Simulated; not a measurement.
**A trial form of MgCd₃Se₄**

These are results of DFT PBE, scalar-relativistic, plane waves, PAW, not measurements. Cutoff 420 eV, Gaussian smearing, Γ-centred meshes. Cell and atoms relax first on a coarse mesh, the cell is then made exact in the group found at 0.06 to 0.08 Å, and last on a converged mesh; the steps can't lower the symmetry of their start. No spin polarisation.

This trial cell of MgCd₃Se₄ was written down by chemical analogy (I-42m, No. 121). Its size is a guess.

```cif
data_structure
_symmetry_space_group_name_H-M 'P 1'
_symmetry_Int_Tables_number 1
_cell_length_a 7.3852
_cell_length_b 7.3852
_cell_length_c 7.3852
_cell_angle_alpha 131.810
_cell_angle_beta 131.810
_cell_angle_gamma 70.529
_cell_volume 219.26
loop_
_atom_site_label
_atom_site_type_symbol
_atom_site_fract_x
_atom_site_fract_y
_atom_site_fract_z
_atom_site_occupancy
Mg1 Mg 0.00000 0.00000 0.00000 1
Cd1 Cd 0.25000 0.75000 0.50000 1
Cd2 Cd 0.75000 0.25000 0.50000 1
Cd3 Cd 0.50000 0.50000 0.00000 1
Se1 Se 0.87500 0.37500 0.00000 1
Se2 Se 0.37500 0.87500 0.00000 1
Se3 Se 0.12500 0.12500 0.50000 1
Se4 Se 0.62500 0.62500 0.50000 1
```

Formation energies are uncorrected and refer to the elements' standard structures at the same level.

Q: Where does the relaxation end?

A: The symmetry stays I-42m (No. 121). The volume per atom grows by 5.8 %, from 27.4 to 29.0 Å³. The shortest distance goes from 2.61 Å (Cd–Se and Mg–Se) to 2.60 Å (Mg–Se). Conventional cell: a = 6.145 Å, c = 12.286 Å. Around Mg lie 4 Se at 2.60 Å; Cd on a site of symmetry -4 is surrounded by 4 Se at 2.68 Å; Cd on a site of symmetry -42m has 4 Se at 2.68 Å; Se has 1 Mg at 2.60 Å and 3 Cd at 2.68 Å.

```cif
data_structure
_symmetry_space_group_name_H-M 'P 1'
_symmetry_Int_Tables_number 1
_cell_length_a 7.5241
_cell_length_b 7.5241
_cell_length_c 7.5241
_cell_angle_alpha 131.799
_cell_angle_beta 131.799
_cell_angle_gamma 70.546
_cell_volume 231.94
loop_
_atom_site_label
_atom_site_type_symbol
_atom_site_fract_x
_atom_site_fract_y
_atom_site_fract_z
_atom_site_occupancy
Mg1 Mg 0.00000 0.00000 0.00000 1
Cd1 Cd 0.25000 0.75000 0.50000 1
Cd2 Cd 0.75000 0.25000 0.50000 1
Cd3 Cd 0.50000 0.50000 0.00000 1
Se1 Se 0.87817 0.36647 0.00000 1
Se2 Se 0.36647 0.87817 0.00000 1
Se3 Se 0.12183 0.12183 0.48830 1
Se4 Se 0.63353 0.63353 0.51170 1
```

Q: Give its energy and gap.

A: The energy over the elements is −0.786 eV/atom. The gap on the 6×6×6 mesh of the 8-atom cell is 0.99 eV.

A negative formation energy is needed for stability but isn't enough: competing phases decide.

The last run used Gaussian smearing of 0.02 eV. Kohn–Sham gaps at this level usually fall short of measured ones. The reference form of Se is held partly by dispersion forces, which this level lacks. A later test with randomly moved atoms came back to the same energy, though modes that don't fit the test's cell weren't probed.

Time and hardware: of two of the runs behind this (PBE cell relaxation; inputs of 8 atoms), the shorter took 58 s of wall time and the longer 4.3 min, on one thread of Arm Neoverse V1. Launch command: `dft run input.yaml --threads 1 --pin off --max-ram 2560MiB --backend cpu --events-out ev --progress --plain --runs-dir out`. The hosts were shared with other jobs. The program was a development build.
